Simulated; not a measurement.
# ZnSe: one candidate of a structure search, part 3 of 3

The task: take a trial cell of ZnSe to zero force and stress.

DFT PBE, scalar-relativistic, plane waves, PAW.

### Step 4. Full relaxation

The end of the coarse run is made exact in the group found at a tolerance of 0.06 Å and reduced to its primitive cell.

File input.yaml:

```yaml
crystal:
  lattice:
    - [4.0133008022, 0.0, 0.0]
    - [-2.0066504011, 3.4756204478, 0.0]
    - [0.0, 0.0, 9.1484452418]
  atoms:
    - { symbol: Zn, position: [0.0, 0.5, 0.3333333333] }
    - { symbol: Zn, position: [0.5, 0.0, 0.0] }
    - { symbol: Zn, position: [0.5, 0.5, 0.6666666667] }
    - { symbol: Se, position: [0.5, 0.5, 0.1666666667] }
    - { symbol: Se, position: [0.0, 0.5, 0.8333333333] }
    - { symbol: Se, position: [0.5, 0.0, 0.5] }
basis:
  ecutwfc: 420
kpoints:
  mp_grid: { grid: [12, 12, 4] }
hamiltonian:
  xc: pbe
scf:
  occupations: { method: gaussian, width: 0.02 }
output:
  forces: true
  stress: true
  eigenvalues: true
  write_density: true
  write_potential: true
  elf: true
  volumetric_format: npy
relax:
  adjacent_minimum: "off"
  f_tol: 0.01
  max_steps: 80
  cell: { stress_tol: 0.05 }
```

Run with:

```
> dft run input.yaml --threads 1 --pin off --max-ram 2560MiB --backend cpu --events-out ev --progress --plain --runs-dir out
```

Standard output:

```text
Warning: RAYON_NUM_THREADS=1 ignored (pool sized by the plan → 1); use --threads N
Engine: dft, x86_64-unknown-linux-gnu
Pseudopotentials: kind: paw
Pseudopotential: Zn, paw, valence charge 12, recommended cutoff 420 eV (normal), Zn.paw
Pseudopotential: Se, paw, valence charge 16, recommended cutoff 420 eV (normal), Se.paw
Functional definition: PBE
  parameter kappa = 0.804
  parameter beta = 0.06672455060314922
  exchange = pbe_x(kappa = kappa, mu = beta*pi^2/3)
  correlation = pbe_c(beta = beta)
Crystal: 6 atoms, lattice volume = 127.609 Å³
Basis set: ecut = 420 eV, 2527 PW (Γ), exchange–correlation on 54×54×128 points (8 copies of the dense FFT grid, shifted against one another)
Bands: 51, of which v1, the nominal top of the filled ones, is band 42 counted from 1 (41 counted from 0)
Symmetry: 12 space group operations
Space group: P6422 (ITA 181), of the structure as read, at distance tolerance 5.0e-5 Å
k-points: 57 of 576 (time reversal used)
Non-local potential: Zn, projectors of the file, l = 0: 2, l = 1: 2, l = 2: 3, l = 3: 1
Non-local potential: Se, projectors of the file, l = 0: 2, l = 1: 2, l = 2: 3, l = 3: 1
PAW form: soft (Blöchl's): semilocal exchange-correlation on the pseudo side does not see the compensation charge
PAW one-centre angular grid: Zn, 590 points (default); XC on 64 Gauss nodes
PAW one-centre angular grid: Se, 590 points (default); XC on 64 Gauss nodes
Initial density: superposition of atomic densities (neutral atoms: chi_scale 0, normalization atom), corrected by the library's trained network
Initial wavefunctions: pseudopotential atomic-orbital guess
Functional: x = pbe(κ = 0.804, μ = 0.2195149727645171), c = pbe(β = 0.06672455060314922)
SCF iter   1: F=—  HF=-26367.598320 eV  |F-HF|=—  |Δ(HF+E_count)|=         —  Δρ=1.31e-3  dr2=2.58e-3  ethr=1.77e-3  ⟨swp⟩=6.9  Hψ=11891  notcnv=0  defer=2
preconditioner: auto → Resta (q_TF=auto, 2.545 Å⁻¹)  ε∞=5.9  [insulator: Δε(μ)=0.502 eV  Ē_g=10.889 eV  σ=0.020 eV  W_gap=1.00  n_scr=36 (ndim 8)  ℏωp=24.2 eV  f_vac=0.001  D(μ)=0.00/eV (n_scr^D=0)  ε∞_Penn≈5.9]
SCF iter   2: F=—  HF=-26367.597943 eV  |F-HF|=—  |Δ(HF+E_count)|=   3.76e-4  Δρ=7.76e-4  dr2=1.05e-3  ethr=3.07e-6  ⟨swp⟩=2.0  Hψ=5697  notcnv=0  defer=101
SCF iter   3: F=—  HF=-26367.598091 eV  |F-HF|=—  |Δ(HF+E_count)|=   1.48e-4  Δρ=2.97e-4  dr2=1.41e-4  ethr=1.25e-6  ⟨swp⟩=2.0  Hψ=5494  notcnv=0  defer=101
SCF iter   4: F=—  HF=-26367.597974 eV  |F-HF|=—  |Δ(HF+E_count)|=   1.17e-4  Δρ=1.19e-4  dr2=1.69e-5  ethr=1.68e-7  ⟨swp⟩=2.0  Hψ=5141  notcnv=0  defer=101
SCF iter   5: F=—  HF=-26367.597979 eV  |F-HF|=—  |Δ(HF+E_count)|=   5.16e-6  Δρ=9.62e-5  dr2=8.22e-6  ethr=2.01e-8  ⟨swp⟩=2.0  Hψ=5141  notcnv=0  defer=101
SCF iter   6: F=—  HF=-26367.597974 eV  |F-HF|=—  |Δ(HF+E_count)|=   4.75e-6  Δρ=2.64e-5  dr2=1.17e-6  ethr=9.79e-9  ⟨swp⟩=2.0  Hψ=5141  notcnv=0  defer=101
SCF iter   7: F=-26367.597975 eV  HF=-26367.597975 eV  |F-HF|=4.41e-8  |Δ(HF+E_count)|=   4.76e-7  Δρ=7.80e-6  dr2=7.18e-8  ethr=1.19e-10  ⟨swp⟩=10.6  Hψ=22216  notcnv=0
SCF 1 converged in 7 iterations: F = -26367.597975 eV  dr2 = 7.18e-8
relax step   1: F+E_penalty+E_count = -26367.59797486 eV  Δ(F+E_penalty+E_count) = +0.000e0 eV  max|allowed force component| = 2.313e-17 eV/Å  Δτ_max = 0.0000 Å  P = +0.024 GPa  Ω = 127.609 Å³  (7 SCF iters, dr2 threshold 1.00e-7 eV, accepted)
Crystal: 6 atoms, lattice volume = 127.673 Å³
Initial density: handed on by an earlier stage of this run
Initial wavefunctions: those handed on with the density
iter 1 solved again at ethr=4.13e-9 eV; its pass at ethr=3.10e-3 eV (dr2=3.47e-6 eV) is discarded
SCF iter   1: F=—  HF=-26367.597995 eV  |F-HF|=—  |Δ(HF+E_count)|=         —  Δρ=6.55e-5  dr2=3.53e-6  ethr=4.13e-9  ⟨swp⟩=3.0  Hψ=13983  notcnv=0
preconditioner: auto → Resta (q_TF=auto, 2.544 Å⁻¹)  ε∞=5.9  [insulator: Δε(μ)=0.503 eV  Ē_g=10.879 eV  σ=0.020 eV  W_gap=1.00  n_scr=36 (ndim 8)  ℏωp=24.1 eV  f_vac=0.001  D(μ)=0.00/eV (n_scr^D=0)  ε∞_Penn≈5.9]
SCF iter   2: F=—  HF=-26367.597991 eV  |F-HF|=—  |Δ(HF+E_count)|=   3.86e-6  Δρ=3.91e-5  dr2=1.52e-6  ethr=4.13e-9  ⟨swp⟩=1.0  Hψ=2907  notcnv=0
SCF iter   3: F=—  HF=-26367.597992 eV  |F-HF|=—  |Δ(HF+E_count)|=   3.80e-7  Δρ=2.00e-5  dr2=3.38e-7  ethr=1.81e-9  ⟨swp⟩=2.0  Hψ=4446  notcnv=0
SCF iter   4: F=—  HF=-26367.597991 eV  |F-HF|=—  |Δ(HF+E_count)|=   1.95e-7  Δρ=5.53e-6  dr2=2.27e-8  ethr=4.02e-10  ⟨swp⟩=2.0  Hψ=4275  notcnv=0
SCF iter   5: F=-26367.597991 eV  HF=-26367.597991 eV  |F-HF|=3.06e-10  |Δ(HF+E_count)|=   7.93e-9  Δρ=1.19e-6  dr2=1.58e-9  ethr=8.11e-12  ⟨swp⟩=6.6  Hψ=15574  notcnv=0
SCF 2 converged in 5 iterations: F = -26367.597991 eV  dr2 = 1.58e-9
relax step   2: F+E_penalty+E_count = -26367.59799144 eV  Δ(F+E_penalty+E_count) = -1.658e-5 eV  max|allowed force component| = 1.663e-16 eV/Å  Δτ_max = 0.0000 Å  P = +0.001 GPa  Ω = 127.673 Å³  energy of the carried Pulay correction = -1.923e-5 eV  (5 SCF iters, dr2 threshold 6.82e-9 eV, accepted)
Initial wavefunctions: pseudopotential atomic-orbital guess (no wavefunctions were taken with the density)
iter 1 solved again at ethr=5.33e-8 eV; its pass at ethr=3.10e-3 eV (dr2=4.48e-5 eV) is discarded
SCF iter   1: F=—  HF=-26367.598007 eV  |F-HF|=—  |Δ(HF+E_count)|=         —  Δρ=2.27e-6  dr2=2.43e-9  ethr=5.33e-8  ⟨swp⟩=3.0  Hψ=20413  notcnv=0
eigensolver tolerance schedule: the retry pair's looser diagonalisation over-reported the residual by 18476.00 of it (diagonalisation noise at 0.47 of the residual, at the tolerance the schedule requests for it); recorded, not acted on — ethr = c·dr2/N_el stays at c = 1.0e-1
preconditioner: auto → Resta (q_TF=auto, 2.544 Å⁻¹)  ε∞=5.9  [insulator: Δε(μ)=0.503 eV  Ē_g=10.880 eV  σ=0.020 eV  W_gap=1.00  n_scr=36 (ndim 8)  ℏωp=24.1 eV  f_vac=0.001  D(μ)=0.00/eV (n_scr^D=0)  ε∞_Penn≈5.9]
SCF iter   2: F=—  HF=-26367.598006 eV  |F-HF|=—  |Δ(HF+E_count)|=   1.30e-6  Δρ=1.52e-6  dr2=1.43e-9  ethr=2.89e-12  ⟨swp⟩=2.4  Hψ=5728  notcnv=0
SCF iter   3: F=—  HF=-26367.598006 eV  |F-HF|=—  |Δ(HF+E_count)|=  9.17e-10  Δρ=6.20e-7  dr2=3.34e-10  ethr=1.71e-12  ⟨swp⟩=2.0  Hψ=4259  notcnv=0
SCF iter   4: F=—  HF=-26367.598006 eV  |F-HF|=—  |Δ(HF+E_count)|=  2.26e-10  Δρ=2.28e-7  dr2=8.32e-11  ethr=1.00e-12  ⟨swp⟩=2.0  Hψ=3851  notcnv=0
SCF iter   5: F=-26367.598006 eV  HF=-26367.598006 eV  |F-HF|=7.28e-12  |Δ(HF+E_count)|=  8.00e-11  Δρ=9.63e-8  dr2=1.18e-11  ethr=1.00e-12  ⟨swp⟩=5.0  Hψ=11925  notcnv=0
SCF 3 converged in 5 iterations: F = -26367.598006 eV  dr2 = 1.18e-11
relax step   3: F+E_penalty+E_count = -26367.59800614 eV  Δ(F+E_penalty+E_count) = -1.470e-5 eV  max|allowed force component| = 1.592e-16 eV/Å  Δτ_max = 0.0000 Å  P = +0.001 GPa  Ω = 127.673 Å³  stress off target by 1.31e-2 GPa  SCF on the basis re-selected at this cell (its energy is not comparable with the rows above)  (5 SCF iters)
basis re-selected at this cell: Δ(F+E_penalty+E_count) = -1.470e-5 eV, ΔP = +0.000 GPa vs the last step (what re-selecting the basis moved, of the pressure what is left beyond the Pulay correction that the steps carried, after the strain that the cell walked since its last selection, with what the two solves' SCF thresholds leave and, on support functions, any second-order correction that the steps lacked; it is no measure of the basis error at this ecutwfc). This SCF's stress stands 1.31e-2 GPa from its target on what of the cell is left free (relax.cell.stress_tol is 5.00e-2 GPa) and its largest allowed force component is 1.59e-16 eV/Å (relax.f_tol is 1.00e-2 eV/Å): within both
SCF converged after 5 iterations
Free energy (F): -26367.598006 eV
Harris-Foulkes:  -26367.598006 eV  (|F-HF|=7.28e-12)
Internal energy: -26367.598006 eV  (E = F + TS)
E sigma→0 (E₀):  -26367.598006 eV
Fermi energy:    8.056777 eV
--- Per-component energies (eV) ---
  E_band       = -1071.106529
  E_kinetic    = 747.543741
  E_local      = -12392.866843  (includes V_loc(G=0)·N_el)
  E_nonlocal   = 57.638276
  E_hartree    = 5752.201832
  E_xc         = -722.583341
  E_vxc        = -448.374047  (∫ρ·V_xc dr)
  E_paw        = -11220.789367  (= ΣΔE_a)
  E_vpaw       = -539.448672  (= ΣTr[D̂ρ^β])
  E_aug_tail   = -0.002788  (compensation charges beyond the density's cutoff)
  E_ewald      = -8588.739516
  E_smearing   = -0.000000  (= −TS)
  E_closure    = 0.000000  (closes the sum)
  Σ components = -26367.598006   (vs F -26367.598006, Δ=0.00e0)
--- Forces (eV/Å), atoms counted from 1 ---
  atom   1  Zn    -0.00000000     0.00000000     0.00000000
  atom   2  Zn     0.00000000    -0.00000000    -0.00000000
  atom   3  Zn    -0.00000000    -0.00000000    -0.00000000
  atom   4  Se    -0.00000000    -0.00000000    -0.00000000
  atom   5  Se    -0.00000000     0.00000000     0.00000000
  atom   6  Se     0.00000000    -0.00000000     0.00000000
  max |Σ_I F_I| component: 1.62e-17 eV/Å
--- Stress (GPa, compression-positive) ---
       -0.005721       0.000000      -0.000000
        0.000000      -0.005721      -0.000000
       -0.000000      -0.000000       0.013123
  P = ⅓ Tr σ = 0.0006 GPa (0.006 kbar)
--- Band table (eV; the first three rows and the last of 57) ---
  k-point 0: bands = ["-39.2296", "-39.2296", "-39.2288", "-39.2266", "-39.2266", "-39.2266", "-39.1995", "-39.1995", "-39.1995", "-39.1820", "-39.1816", "-39.1816", "-39.1762", "-39.1759", "-39.1759", "-5.6912", "-4.8112", "-4.8112", "1.0433", "1.0433", "1.0767", "1.0767", "1.2118", "1.3070", "1.3368", "1.3368", "1.3433", "1.3541", "1.3541", "1.3612", "1.3921", "1.4277", "1.4277", "3.5012", "3.5012", "5.7236", "7.1831", "7.1831", "7.2163", "7.2163", "7.4338", "7.7959", "8.3076", "10.8938", "10.8938", "13.1249", "13.1249", "13.9462", "13.9462", "15.1265", "15.6756"]
  k-point 1: bands = ["-39.2297", "-39.2293", "-39.2289", "-39.2266", "-39.2266", "-39.2266", "-39.1996", "-39.1995", "-39.1995", "-39.1820", "-39.1818", "-39.1816", "-39.1762", "-39.1760", "-39.1758", "-5.6243", "-5.1422", "-4.5324", "0.9672", "0.9846", "1.1304", "1.1589", "1.2073", "1.2982", "1.3238", "1.3303", "1.3365", "1.3407", "1.3603", "1.3913", "1.3932", "1.4112", "1.4470", "2.8551", "4.4542", "5.8417", "6.6530", "6.8034", "7.1952", "7.2641", "7.4052", "7.6212", "9.2130", "10.6886", "10.9183", "12.6722", "13.6923", "13.8649", "14.6145", "14.7260", "15.2063"]
  k-point 2: bands = ["-39.2298", "-39.2290", "-39.2290", "-39.2266", "-39.2266", "-39.2266", "-39.1996", "-39.1995", "-39.1995", "-39.1819", "-39.1819", "-39.1815", "-39.1761", "-39.1761", "-39.1757", "-5.4320", "-5.4320", "-4.4200", "0.9113", "0.9641", "1.1939", "1.1939", "1.2269", "1.2269", "1.3230", "1.3230", "1.3420", "1.3488", "1.3488", "1.3971", "1.3971", "1.4104", "1.4629", "2.6231", "5.5922", "5.5922", "6.1726", "6.1726", "7.1912", "7.3366", "7.3366", "7.7955", "10.1252", "10.1252", "10.9107", "12.5208", "13.8865", "14.0278", "14.8047", "14.8047", "15.3125"]
  k-point 56: bands = ["-39.2295", "-39.2295", "-39.2291", "-39.2265", "-39.2265", "-39.2264", "-39.1993", "-39.1993", "-39.1993", "-39.1820", "-39.1817", "-39.1817", "-39.1760", "-39.1758", "-39.1758", "-4.6230", "-4.4469", "-4.4469", "0.8672", "1.2085", "1.2085", "1.2353", "1.2527", "1.2527", "1.2775", "1.3507", "1.3507", "1.4140", "1.4140", "1.4519", "1.5273", "1.5908", "1.5908", "2.6102", "3.5448", "3.5448", "4.6945", "4.6945", "5.0003", "5.0003", "6.0530", "7.0765", "11.2192", "11.2852", "11.2852", "12.6971", "13.2249", "13.2249", "14.0668", "15.4930", "15.6449"]
--- Relaxed structure (2 steps of the walk, 2 accepted, 1 SCFs on fresh bases) ---
  F+E_penalty+E_count = -26367.59800614 eV   max|allowed force component| = 1.592e-16 eV/Å   (the final SCF, on the basis selected at the relaxed cell)
  cell:  # Å, volume = 127.6730 Å³
    - [4.016343608933041, -1.126064683995941e-19, -1.9190741745238674e-35]
    - [-2.0081718044665204, 3.4782555956632866, -5.688330860275348e-35]
    - [-4.3745898614906973e-35, -1.749835944596279e-34, 9.139170640428487]
  atoms:
    - { symbol: Zn, position: [1.2015300322573825e-35, 0.5, 0.33333333333333337] }
    - { symbol: Zn, position: [0.5, 3.009265538105056e-36, 2.8069322432880043e-35] }
    - { symbol: Zn, position: [0.5, 0.5, 0.6666666666666667] }
    - { symbol: Se, position: [0.5, 0.5, 0.16666666666666669] }
    - { symbol: Se, position: [3.003825080643456e-35, 0.5, 0.8333333333333333] }
    - { symbol: Se, position: [0.5, -1.9294599998082294e-36, 0.5] }
```

Wall time 3.1 min (1 thread of Intel Xeon at 2.50GHz (Skylake/Cascade Lake), shared host); peak memory 0.57 GiB.

Step by step:

```
step  E - E(step 1) (eV/cell)  largest force component (eV/Å)  pressure (GPa)  volume (Å³)
   1                   0.0000                          0.0000            0.02       127.61
   2                   0.0000                          0.0000            0.00       127.67
   3                   0.0000                          0.0000            0.00       127.67
```

Step 1 is the start. Step 3 repeats the geometry before it on a plane-wave basis chosen anew for that cell, so its energy need not be comparable with the rows above.

|  | before | after | change |
| --- | --- | --- | --- |
| a (Å) | 4.013 | 4.016 | +0.1 % |
| b (Å) | 4.013 | 4.016 | +0.1 % |
| c (Å) | 9.148 | 9.139 | -0.1 % |
| volume (Å³/atom) | 21.27 | 21.28 | +0.1 % |
| shortest distance (Å) | 2.520 | 2.520 | 0.0 % |
| space group (0.01 Å) | P6_422 | P6_422 | same |

The run keeps the 12 symmetry operations of the start, so it could not have lowered the symmetry.

Density in a lattice plane of the grid's cell (edges 4.02 and 9.14 Å, at 0.500 of the third edge), which holds Zn and Se.

Ten even steps from ' ' (0.04 e/Å³) to '@' (33.45 e/Å³):
```
                    
                    
@@::              ::
++..              ..
                    
        ..==..      
        ::%%::      
                    
                    
                    
                    
                    
@@::              ::
==..              ..
                    
        ..++..      
        --@@--      
                    
                    
                    
```
Columns run along the first of these edges and rows up along the second, over one cell in 10 and 20 even steps from the bottom left corner. Atoms in the plane (fractional): Zn at (0.00, 0.33), Zn at (0.50, 0.67), Se at (0.50, 0.17), Se at (0.00, 0.83).

ELF in the same plane.

Values, 12 rows by 6 columns:
```
0.76 0.71 0.24 0.04 0.24 0.71
0.12 0.72 0.56 0.13 0.56 0.72
0.76 0.78 0.23 0.15 0.23 0.78
0.34 0.25 0.12 0.00 0.12 0.25
0.03 0.11 0.18 0.15 0.18 0.11
0.13 0.15 0.16 0.13 0.16 0.15
0.15 0.18 0.11 0.04 0.11 0.18
0.00 0.11 0.25 0.33 0.25 0.11
0.14 0.24 0.79 0.76 0.79 0.24
0.13 0.55 0.74 0.14 0.74 0.55
0.03 0.25 0.72 0.77 0.72 0.25
0.33 0.15 0.14 0.32 0.14 0.15
```
Columns run along the first of these edges and rows up along the second, over one cell in 6 and 12 even steps from the bottom left corner. Atoms in the plane (fractional): Zn at (0.00, 0.33), Zn at (0.50, 0.67), Se at (0.50, 0.17), Se at (0.00, 0.83).

Both are smooth fields of the valence electrons: close to the nuclei they are not physical.

The highest ELF values outside the cores: 0.83 on the Se–Zn line, 0.9 Å from Se; 0.83 in the shell around Se, 0.9 Å from Se.

### Step 5. Changed: ecutwfc 500 eV

File input.yaml:

```yaml
crystal:
  lattice:
    - [4.0163436089, 0.0, 0.0]
    - [-2.0081718045, 3.4782555957, 0.0]
    - [0.0, 0.0, 9.1391706404]
  atoms:
    - { symbol: Zn, position: [0.0, 0.5, 0.3333333333] }
    - { symbol: Zn, position: [0.5, 0.0, 0.0] }
    - { symbol: Zn, position: [0.5, 0.5, 0.6666666667] }
    - { symbol: Se, position: [0.5, 0.5, 0.1666666667] }
    - { symbol: Se, position: [0.0, 0.5, 0.8333333333] }
    - { symbol: Se, position: [0.5, 0.0, 0.5] }
basis:
  ecutwfc: "500 eV"
kpoints:
  mp_grid: { grid: [12, 12, 4] }
hamiltonian:
  xc: pbe
scf:
  occupations: { method: gaussian, width: 0.02 }
output:
  forces: true
  eigenvalues: true
  stress: true
```

Run with:

```
> dft run input.yaml --threads 1 --pin off --max-ram 2560MiB --backend cpu --events-out ev --progress --plain --runs-dir out
```

Standard output, cut to the lines that bear on the results:

```text
Warning: RAYON_NUM_THREADS=1 ignored (pool sized by the plan → 1); use --threads N
[...]
[... 4 set-up lines as earlier in the session ...]
[...]
Crystal: 6 atoms, lattice volume = 127.673 Å³
[...]
  atom   3  Zn     0.00000000    -0.00000000    -0.00000000
  atom   4  Se    -0.00000000    -0.00000000    -0.00000000
  atom   5  Se     0.00000000     0.00000000     0.00000000
  atom   6  Se     0.00000000    -0.00000000    -0.00000000
[...]
--- Stress (GPa, compression-positive) ---
       -0.008799       0.000000       0.000000
        0.000000      -0.008799      -0.000000
        0.000000      -0.000000       0.007151
  P = ⅓ Tr σ = -0.0035 GPa (-0.035 kbar)
--- Band table (eV; the first three rows and the last of 57) ---
[...]
```

Wall time 79 s (1 thread of Intel Xeon at 2.50GHz (Skylake/Cascade Lake), shared host); peak memory 0.62 GiB.

```csv
run,ending,energy change,pressure (GPa),gap (eV),force (eV/Å),cycles,time
step 4,converged,0,0.0,0.50,0.00,-,3.1 min
variant,converged,-1.3 meV/atom,0.0,0.50,0.00,7,79 s
```

Changing the cutoff moves the energy by -1.3 meV/atom. More plane waves (500 against 420 eV) lower the energy, so the reference carries about that much basis error.

### Step 6. Outcome

What follows sums up all 3 parts. Changes of volume or cell count from the first structure of part 1.

```
                              quantity                                                                       value
symmetry at the end (tolerance 0.02 Å)                                                space group P6_422 (No. 181)
                     conventional cell  a = 4.016 Å, b = 4.016 Å, c = 9.139 Å, α = 90.00°, β = 90.00°, γ = 120.00°
                                volume                                                               21.28 Å³/atom
              energy over the elements                                                               -0.54 eV/atom
                       gap on the mesh                                                                     0.50 eV
```

In words: The space group P6_422 (No. 181) is kept, and the volume per atom grows by 22.2 % from the first guess. A negative formation energy is needed for stability but isn't enough; other structures and compounds were not set against it here. No finished test with a distortion of lower symmetry is shown, so the end may be a saddle point.
